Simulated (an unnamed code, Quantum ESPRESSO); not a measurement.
# Tuning the work function of Ti(0001), part 8 of 9

Aim: how a monolayer of each of several elements shifts the work function of Ti(0001).

Quantum ESPRESSO 7.5; plane-wave DFT, PBE, GBRV ultrasoft pseudopotentials; geometry by the unnamed code with PAW datasets.

So far. Step 10 (Projections on atomic orbitals, As overlayer): The atomic orbitals miss 2.6 % of the occupied states, so charges and projections are rough. Step 11 (Geometry from the unnamed code, Sb overlayer): The relaxation lowers the energy by 2 meV an atom. Held were the atoms numbered 1 and 2; the forces quoted are those on the free ones.

## 12. Self-consistent run, Sb overlayer

Level of this step: plane-wave DFT, PBE, GBRV ultrasoft pseudopotentials (Quantum ESPRESSO 7.5).

Contents of Sb.esm.in:

```
&control
  prefix = 'Sb.esm'
  outdir = './out'
  pseudo_dir = './pseudo'
  calculation = 'scf'
  tprnfor = .true.
/
&system
  ibrav = 0
  nat = 5
  ntyp = 2
  ecutwfc = 40
  ecutrho = 200
  occupations = 'smearing'
  smearing = 'mv'
  degauss = 0.02
  assume_isolated = 'esm'
  esm_bc = 'bc1'
/
&electrons
  conv_thr = 1e-07
  mixing_beta = 0.4
  electron_maxstep = 120
  mixing_mode = 'local-TF'
/
ATOMIC_SPECIES
  Ti  47.8670  ti_pbe_v1.4.uspp.F.UPF
  Sb  121.7600  sb_pbe_v1.4.uspp.F.UPF
CELL_PARAMETERS angstrom
  2.95000000002073 0.00000000000000 0.00000000000000
  1.47500000001037 2.55477494118205 0.00000000000000
  0.00000000000000 0.00000000000000 26.02690000000000
ATOMIC_POSITIONS crystal
  Ti  0.666666666667 0.666666666667 -0.180918250944
  Ti  -0.000000000000 -0.000000000000 -0.090922899944
  Ti  0.666666666667 0.666666666667 0.000094116520
  Ti  -0.000000000000 -0.000000000000 0.087395865232
  Sb  0.333333333333 0.333333333333 0.180918250944
K_POINTS automatic
  12 12 1 0 0 0
```

Started as:

```sh
OMP_NUM_THREADS=1 mpirun -n 2 pw.x -nk 2 -in Sb.esm.in > Sb.esm.out
```

The program printed:

```text
[banner, memory and clock lines left out]
Program PWSCF v.7.5 starts

          URL

     Message from routine setup:
     using ibrav=0 with symmetry is DISCOURAGED, use correct ibrav instead

     G-vector sticks info

     bravais-lattice index     =            0
     lattice parameter (alat)  =       5.5747  a.u.
     unit-cell volume          =    1323.7126 (a.u.)^3
     number of atoms/cell      =            5
     number of atomic types    =            2
     number of electrons       =        63.00
     number of Kohn-Sham states=           38
     kinetic-energy cutoff     =      40.0000  Ry
     charge density cutoff     =     200.0000  Ry
     scf convergence threshold =      1.0E-07
     mixing beta               =       0.4000
     number of iterations used =            8  local-TF  mixing
     Exchange-correlation=  SLA  PW   PBX  PBC
                           (   1   4   3   4   0   0   0)

     Effective Screening Medium Method
     Boundary Conditions: Vacuum-Slab-Vacuum
     total charge in unit cell        =   0.0000
     grid points for fit at edges     =        4

     celldm(1)=   5.574692  celldm(2)=   0.000000  celldm(3)=   0.000000
     celldm(4)=   0.000000  celldm(5)=   0.000000  celldm(6)=   0.000000

     crystal axes: (cart. coord. in units of alat)
               a(1) = (   1.000000   0.000000   0.000000 )
               a(2) = (   0.500000   0.866025   0.000000 )
               a(3) = (   0.000000   0.000000   8.822678 )

     reciprocal axes: (cart. coord. in units 2 pi/alat)
               b(1) = (  1.000000 -0.577350  0.000000 )
               b(2) = (  0.000000  1.154701  0.000000 )
               b(3) = (  0.000000  0.000000  0.113344 )

     PseudoPot. # 1 for Ti read from file:
     ./pseudo/ti_pbe_v1.4.uspp.F.UPF
     Pseudo is Ultrasoft + core correction, Zval = 12.0
     Generated by new atomic code, or converted to UPF format
     Using radial grid of  851 points,  6 beta functions with:
                l(1) =   0
                l(2) =   0
                l(3) =   1
                l(4) =   1
                l(5) =   2
                l(6) =   2
     Q(r) pseudized with  6 coefficients,  rinner =    1.000   1.000   1.000
                                                       1.000   1.000

     PseudoPot. # 2 for Sb read from file:
     ./pseudo/sb_pbe_v1.4.uspp.F.UPF
     Pseudo is Ultrasoft + core correction, Zval = 15.0
     Generated by new atomic code, or converted to UPF format
     Using radial grid of  891 points,  6 beta functions with:
                l(1) =   0
                l(2) =   0
                l(3) =   1
                l(4) =   1
                l(5) =   2
                l(6) =   2
     Q(r) pseudized with  8 coefficients,  rinner =    1.350   1.350   1.350
                                                       1.350   1.350

     atomic species   valence    mass     pseudopotential
     Ti               12.00    47.86700     Ti( 1.00)
     Sb               15.00   121.76000     Sb( 1.00)

      6 Sym. Ops. (no inversion) found

   Cartesian axes

     site n.     atom                  positions (alat units)
         1        Ti     tau(   1) = (   1.0000000   0.5773503  -1.5961835  )
         2        Ti     tau(   2) = (  -0.0000000  -0.0000000  -0.8021835  )
         3        Ti     tau(   3) = (   1.0000000   0.5773503   0.0008304  )
         4        Ti     tau(   4) = (   0.0000000   0.0000000   0.7710656  )
         5        Sb     tau(   5) = (   0.5000000   0.2886751   1.5961835  )

     number of k points=    19  Marzari-Vanderbilt smearing, width (Ry)=  0.0200
                       cart. coord. in units 2pi/alat
        k(    1) = (   0.0000000   0.0000000   0.0000000), wk =   0.0138889
        k(    2) = (   0.0000000   0.0962250   0.0000000), wk =   0.0833333
        k(    3) = (   0.0000000   0.1924501   0.0000000), wk =   0.0833333
        k(    4) = (   0.0000000   0.2886751   0.0000000), wk =   0.0833333
        k(    5) = (   0.0000000   0.3849002   0.0000000), wk =   0.0833333
        k(    6) = (   0.0000000   0.4811252   0.0000000), wk =   0.0833333
        k(    7) = (   0.0000000  -0.5773503   0.0000000), wk =   0.0416667
        k(    8) = (   0.0833333   0.1443376   0.0000000), wk =   0.0833333
        k(    9) = (   0.0833333   0.2405626   0.0000000), wk =   0.1666667
        k(   10) = (   0.0833333   0.3367877   0.0000000), wk =   0.1666667
        k(   11) = (   0.0833333   0.4330127   0.0000000), wk =   0.1666667
        k(   12) = (   0.0833333  -0.6254628   0.0000000), wk =   0.1666667
        k(   13) = (   0.1666667   0.2886751   0.0000000), wk =   0.0833333
        k(   14) = (   0.1666667   0.3849002   0.0000000), wk =   0.1666667
        k(   15) = (   0.1666667  -0.6735753   0.0000000), wk =   0.1666667
        k(   16) = (   0.1666667  -0.5773503   0.0000000), wk =   0.0833333
        k(   17) = (   0.2500000  -0.7216878   0.0000000), wk =   0.0833333
        k(   18) = (   0.2500000  -0.6254628   0.0000000), wk =   0.1666667
        k(   19) = (   0.3333333  -0.5773503   0.0000000), wk =   0.0277778

     Dense  grid:    63437 G-vectors     FFT dimensions: (  25,  25, 225)

     Smooth grid:    45343 G-vectors     FFT dimensions: (  24,  24, 200)

     Check: negative core charge=   -0.000003

     Initial potential from superposition of free atoms

     starting charge      57.9998, renormalised to      63.0000

     negative rho (up, down):  1.055E-02 0.000E+00
     Starting wfcs are   49 randomized atomic wfcs

     Self-consistent Calculation

     iteration #  1     ecut=    40.00 Ry     beta= 0.40
     Davidson diagonalization with overlap
     c_bands:  1 eigenvalues not converged
     ethr =  1.00E-02,  avg # of iterations = 10.7

     negative rho (up, down):  3.817E-02 0.000E+00

     total energy              =    -653.71502148 Ry
     estimated scf accuracy    <    1002.93669263 Ry

     iteration #  2     ecut=    40.00 Ry     beta= 0.40
     Davidson diagonalization with overlap
     ethr =  1.00E-02,  avg # of iterations =  4.2

     negative rho (up, down):  1.040E-01 0.000E+00

     total energy              =    -660.02283182 Ry
     estimated scf accuracy    <     191.16709712 Ry

     iteration #  3     ecut=    40.00 Ry     beta= 0.40
     Davidson diagonalization with overlap
     ethr =  1.00E-02,  avg # of iterations =  2.6

     negative rho (up, down):  1.335E-01 0.000E+00

     total energy              =    -655.91561307 Ry
     estimated scf accuracy    <     160.77634903 Ry

[...]
-37.3149 -37.3142 -37.2764 -37.1798 -37.1726 -37.1234 -37.1188 -37.0510
   -33.6093 -33.4471 -33.3488 -33.3383 -33.3002 -16.1737  -8.6737  -8.2038
    -7.3390  -6.3234  -5.8154  -5.1458  -4.8586  -4.7442  -4.4712  -4.3560
    -3.9121  -3.6612  -3.4621  -3.2627  -3.0220  -2.6197

          k = 0.0000 0.3849 0.0000 (  5658 PWs)   bands (ev):

   -61.2406 -61.0826 -61.0297 -60.9826 -37.6449 -37.6095 -37.5616 -37.4990
   -37.3972 -37.3436 -37.3418 -37.2184 -37.2029 -37.1486 -37.1431 -37.0713
   -33.6304 -33.3817 -33.3799 -33.3077 -33.2876 -15.0101  -7.7363  -7.4077
    -7.0516  -6.6282  -6.0678  -5.7424  -5.3865  -5.0651  -4.7697  -4.2987
    -3.8728  -3.6236  -3.5228  -3.4465  -3.0356  -2.6033

          k = 0.0000 0.4811 0.0000 (  5634 PWs)   bands (ev):

   -61.2275 -61.0669 -61.0155 -60.9756 -37.6964 -37.6408 -37.5795 -37.5572
   -37.4430 -37.3697 -37.3614 -37.2310 -37.2248 -37.1678 -37.1670 -37.0864
   -33.6465 -33.4026 -33.3334 -33.3131 -33.2500 -13.5491  -9.1931  -6.9708
    -6.7795  -6.5238  -6.2314  -5.8950  -5.4795  -5.1673  -4.9023  -4.1399
    -3.5958  -3.5383  -3.4132  -3.2005  -3.1142  -2.2841

          k = 0.0000-0.5774 0.0000 (  5652 PWs)   bands (ev):

   -61.2226 -61.0611 -61.0100 -60.9733 -37.7236 -37.6512 -37.6044 -37.5666
   -37.4533 -37.3709 -37.3686 -37.2333 -37.2328 -37.1796 -37.1737 -37.0920
   -33.6525 -33.4109 -33.3170 -33.3137 -33.2363 -12.3337 -10.7021  -6.7611
    -6.6473  -6.3787  -6.3314  -5.9101  -5.4219  -5.0932  -5.0440  -4.0774
    -3.6510  -3.4157  -3.2897  -3.1508  -2.8964  -2.2576

          k = 0.0833 0.1443 0.0000 (  5679 PWs)   bands (ev):

   -61.2807 -61.1295 -61.0698 -61.0072 -37.6995 -37.6107 -37.3876 -37.3280
   -37.2832 -37.1991 -37.1646 -37.1403 -37.1033 -37.0911 -37.0771 -37.0299
   -33.5821 -33.5317 -33.3982 -33.3092 -33.2914 -17.1697  -9.6755  -9.1106
    -8.0813  -6.9262  -6.2557  -4.6593  -4.4552  -4.1424  -4.0656  -3.9889
    -3.7172  -3.4558  -3.3216  -3.3052  -3.2646  -3.1268

          k = 0.0833 0.2406 0.0000 (  5695 PWs)   bands (ev):

   -61.2652 -61.1115 -61.0546 -60.9972 -37.6694 -37.5912 -37.4601 -37.3819
   -37.3125 -37.2763 -37.2401 -37.1824 -37.1441 -37.1174 -37.1051 -37.0522
   -33.5908 -33.4857 -33.3534 -33.3354 -33.2990 -16.5064  -8.9868  -8.4804
    -7.5407  -6.4408  -5.8732  -5.0023  -4.7456  -4.5540  -4.3573  -4.2332
    -3.8742  -3.6087  -3.3572  -3.1871  -3.0561  -2.9081

          k = 0.0833 0.3368 0.0000 (  5658 PWs)   bands (ev):

   -61.2472 -61.0904 -61.0365 -60.9863 -37.6436 -37.5785 -37.5501 -37.4559
   -37.3711 -37.3358 -37.3146 -37.2213 -37.1870 -37.1522 -37.1242 -37.0759
   -33.6066 -33.4265 -33.3656 -33.3079 -33.3018 -15.5083  -8.0772  -7.6830
    -6.9829  -6.1628  -5.7261  -5.4127  -5.2599  -4.9723  -4.7115  -4.4865
    -4.0352  -3.7243  -3.6594  -3.3590  -3.0548  -2.7950

          k = 0.0833 0.4330 0.0000 (  5637 PWs)   bands (ev):

   -61.2316 -61.0719 -61.0201 -60.9777 -37.6615 -37.6266 -37.5596 -37.5321
   -37.4278 -37.3706 -37.3562 -37.2464 -37.2142 -37.1824 -37.1456 -37.0959
   -33.6228 -33.3914 -33.3688 -33.3155 -33.2610 -14.1885  -8.0000  -7.1476
    -6.9087  -6.5296  -6.0739  -5.7758  -5.4150  -5.1178  -4.8502  -4.2912
    -3.8802  -3.7220  -3.5778  -3.5060  -3.1065  -2.6039

          k = 0.0833-0.6255 0.0000 (  5638 PWs)   bands (ev):

   -61.2226 -61.0612 -61.0100 -60.9733 -37.7073 -37.6419 -37.5887 -37.5583
   -37.4467 -37.3916 -37.3628 -37.2627 -37.2202 -37.2046 -37.1608 -37.1072
   -33.6328 -33.4062 -33.3322 -33.3198 -33.2405 -12.6707 -10.0489  -6.6976
    -6.5649  -6.3183  -6.1916  -5.8520  -5.3970  -5.1352  -4.9495  -4.1423
    -3.8195  -3.7635  -3.4725  -3.2532  -3.0208  -2.3919

          k = 0.1667 0.2887 0.0000 (  5665 PWs)   bands (ev):

   -61.2496 -61.0932 -61.0390 -60.9877 -37.6447 -37.5734 -37.5304 -37.4364
   -37.3676 -37.3319 -37.2958 -37.2293 -37.1857 -37.1457 -37.1181 -37.0889
   -33.5825 -33.4609 -33.3583 -33.3100 -33.3045 -15.6748  -8.1985  -7.7798
    -7.0022  -6.0510  -5.5631  -5.1701  -5.0726  -4.9232  -4.7303  -4.4660
    -4.0535  -3.7379  -3.7153  -3.4077  -3.1580  -2.8528

          k = 0.1667 0.3849 0.0000 (  5647 PWs)   bands (ev):

   -61.2341 -61.0748 -61.0227 -60.9789 -37.6366 -37.6015 -37.5505 -37.4949
   -37.4279 -37.3763 -37.3407 -37.2625 -37.2298 -37.1804 -37.1369 -37.1215
   -33.5795 -33.4223 -33.3797 -33.3221 -33.2649 -14.5160  -7.2822  -7.0348
    -6.7218  -6.3209  -5.8896  -5.4931  -5.2343  -5.0844  -4.9039  -4.6632
    -4.3501  -4.0756  -3.8762  -3.5017  -3.2826  -2.9977

          k = 0.1667-0.6736 0.0000 (  5625 PWs)   bands (ev):

   -61.2226 -61.0612 -61.0101 -60.9732 -37.6682 -37.6218 -37.5548 -37.5362
   -37.4517 -37.4127 -37.3575 -37.2970 -37.2544 -37.2089 -37.1553 -37.1405
   -33.5823 -33.3949 -33.3788 -33.3314 -33.2461 -13.0781  -8.7396  -6.5454
    -6.3659  -6.1659  -5.9531  -5.6891  -5.3474  -5.1779  -4.9355  -4.6428
    -4.3243  -4.1113  -3.8702  -3.6189  -3.1610  -3.0100

          k = 0.1667-0.5774 0.0000 (  5626 PWs)   bands (ev):

   -61.2185 -61.0562 -61.0052 -60.9714 -37.6856 -37.6270 -37.5683 -37.5434
   -37.4506 -37.4316 -37.3555 -37.3158 -37.2602 -37.2202 -37.1633 -37.1467
   -33.5841 -33.4003 -33.3585 -33.3349 -33.2429 -11.9320 -10.1438  -6.3539
    -6.2516  -6.0279  -5.9582  -5.6955  -5.3019  -5.1744  -5.0019  -4.7081
    -4.2437  -4.1354  -3.8442  -3.5616  -3.1998  -2.9449

          k = 0.2500-0.7217 0.0000 (  5648 PWs)   bands (ev):

   -61.2227 -61.0612 -61.0101 -60.9732 -37.6437 -37.6083 -37.5408 -37.5169
   -37.4721 -37.4151 -37.3533 -37.3009 -37.2874 -37.2101 -37.1636 -37.1497
   -33.5432 -33.4172 -33.3871 -33.3392 -33.2479 -13.2280  -7.6494  -6.4991
    -6.2991  -6.1951  -6.0135  -5.7288  -5.4307  -5.2204  -5.0411  -4.7970
    -4.6231  -4.1888  -4.1490  -3.6956  -3.3777  -3.1024

          k = 0.2500-0.6255 0.0000 (  5637 PWs)   bands (ev):

   -61.2161 -61.0534 -61.0023 -60.9703 -37.6437 -37.6077 -37.5390 -37.5209
   -37.5031 -37.4293 -37.3647 -37.3376 -37.3096 -37.2437 -37.1739 -37.1632
   -33.5202 -33.4067 -33.3880 -33.3522 -33.2481 -11.8287  -9.0811  -6.9363
    -5.9879  -5.9318  -5.7750  -5.5885  -5.5122  -5.2927  -5.0149  -4.8202
    -4.4069  -4.3301  -4.1349  -3.8982  -3.6506  -2.9132

          k = 0.3333-0.5774 0.0000 (  5646 PWs)   bands (ev):

   -61.2136 -61.0505 -60.9994 -60.9694 -37.6004 -37.5992 -37.5777 -37.5114
   -37.4884 -37.4552 -37.3749 -37.3537 -37.3173 -37.2763 -37.1765 -37.1706
   -33.4561 -33.4550 -33.3735 -33.3720 -33.2521 -11.1302  -8.5462  -8.5395
    -5.8002  -5.6003  -5.5478  -5.5324  -5.5257  -5.2380  -5.0145  -4.9847
    -4.3915  -4.3234  -4.2413  -4.0589  -3.8373  -2.8224

     the Fermi energy is    -4.3274 ev

!    total energy              =    -661.86723800 Ry
     estimated scf accuracy    <       0.00000001 Ry
     smearing contrib. (-TS)   =      -0.00113772 Ry
     internal energy E=F+TS    =    -661.86610027 Ry

     The total energy is F=E-TS. E is the sum of the following terms:
     one-electron contribution =   13585.82609894 Ry
     hartree contribution      =   -6807.76916335 Ry
     xc contribution           =    -116.25770268 Ry
     ewald contribution        =   -7323.66533319 Ry

     convergence has been achieved in  64 iterations

     negative rho (up, down):  5.841E-03 0.000E+00

     Forces acting on atoms (cartesian axes, Ry/au):

     atom    1 type  1   force =    -0.00000000   -0.00000000    0.02366943
     atom    2 type  1   force =     0.00000000    0.00000000   -0.02290096
     atom    3 type  1   force =     0.00000000    0.00000000    0.00136261
     atom    4 type  1   force =     0.00000000    0.00000000   -0.00262344
     atom    5 type  2   force =     0.00000000    0.00000000    0.00086691

     Total force =     0.033078     Total SCF correction =     0.000501

     XML data file, charge density, pseudopotentials, collected wavefunctions

Note: The following floating-point exceptions are signalling: IEEE_DIVIDE_BY_ZERO IEEE_UNDERFLOW_FLAG
Note: The following floating-point exceptions are signalling: IEEE_DIVIDE_BY_ZERO IEEE_UNDERFLOW_FLAG
```

Hardware: 2 MPI ranks of Arm Neoverse V2, shared host.

Numbers from this step:

- free energy: -9005.1625 eV
- Fermi energy: -4.327 eV
- vacuum line at the lower end of the cell, over the Fermi level: 4.439 eV
- vacuum line at the upper end of the cell, over the Fermi level: 4.216 eV

The potential energy, planar mean oscillates, so the rows of the table below give means over windows of 2.32 Å about each position, cut where the curve ends. Its maxima inside the range that stand out by 2 % of the span (Å: eV): -3.6: -0.208, -1.2: -0.235, 1.2: -0.654, 3.5: -0.965. Its minima: -4.7: -19.6, -2.3: -19.3, 0.0: -19.3, 2.3: -19.2, 4.7: -22.8.

Electrostatic potential energy of an electron; zero at the Fermi level. Potential energy, planar mean against z; means over each step:

```csv
z (Å),"potential energy, planar mean (eV)"
-11.80,4.44
-9.48,4.43
-7.16,3.83
-4.84,-8.79
-2.52,-8.69
-0.20,-8.70
2.12,-8.88
4.44,-12.0
6.76,3.01
9.08,4.21
11.40,4.22
```

The covered face stands at 4.22 eV against 4.41 eV when clean.

Inside the slab this potential holds the local part of the pseudopotentials, which can be repulsive at the nuclei; only its value in the vacuum has a meaning of its own.

(Part 8 of 9 ends here.)

[Logs are printed without paths, hosts, clocks, repeated set-up lines and the standing remarks that a program may print on its own settings, such as how far it seeks lower states.]

[Hosts, paths, dates, database ids (printed as entryN), source tags and the programs' standing remarks are cut or masked in the printed files.]

[Maps of the electrostatic potential energy from the unnamed code leave out the sawtooth potential of an applied field or a dipole correction, so their vacuum need not be flat; planar profiles and work functions include it.]
